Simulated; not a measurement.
**What a trial cell of HOs₃ relaxes into**

Level of theory: DFT PBE, scalar-relativistic, plane waves, PAW. Cutoff 420 eV, Γ-centred k mesh, Gaussian smearing, no spin polarisation in the final step.

HOs₃ was placed on the BiF3 (D0_3) structure type (Fm-3m, No. 225), with H in place of Bi, Os in place of F, at a guessed volume.

```
CELL_PARAMETERS angstrom
0.00000 2.97309 2.97309
2.97309 0.00000 2.97309
2.97309 2.97309 0.00000
ATOMIC_POSITIONS crystal
H 0.00000 0.00000 0.00000
Os 0.50000 0.50000 0.50000
Os 0.25000 0.25000 0.25000
Os 0.75000 0.75000 0.75000
```

Cell and atoms relax at zero pressure; the relaxation can't lower the symmetry of the start. After a coarse first stage the cell is made exact in the group found at 0.06 Å.

The zero of energy is the elements' standard structures at the same level (H₂ as a molecule); no fitted shifts are applied.

(1) What does it relax into?

(2) What are its volume, energy, density and gap?

## Answers

(1) It keeps Fm-3m (No. 225). The result has the BiF3 (D0_3) structure. Conventional cell: a = 5.899 Å. H has 8 Os at 2.55 Å and 6 Os at 2.95 Å; Os on Wyckoff site b (1 atom of the primitive cell) has 8 Os at 2.55 Å and 6 H at 2.95 Å; around Os on Wyckoff site c (2 atoms of the primitive cell) lie 4 H at 2.55 Å, 4 Os at 2.55 Å and 6 Os at 2.95 Å.

```xyz
4
Lattice="0.0000 2.9497 2.9497 2.9497 0.0000 2.9497 2.9497 2.9497 0.0000" Properties=species:S:1:pos:R:3 pbc="T T T"
H     0.0000    0.0000    0.0000
Os    2.9497    2.9497    2.9497
Os    1.4748    1.4748    1.4748
Os    4.4245    4.4245    4.4245
```

(2) The volume per atom is 12.83 Å³ and the density is 18.50 g/cm³. The energy over the elements is 0.93 eV/atom and the gap on the 14×14×14 mesh is 0 eV (a metal).

The final run used a 14×14×14 mesh on its 4-atom cell and 0.10 eV smearing. For metals, differences of a few meV/atom aren't resolved. Spin–orbit coupling is left out. A structure relaxed within its symmetry needn't be a true minimum.

Cost: 3 runs of about 0.55 core-minutes in all, on Intel Xeon Processor @ 2.70GHz (shared hosts).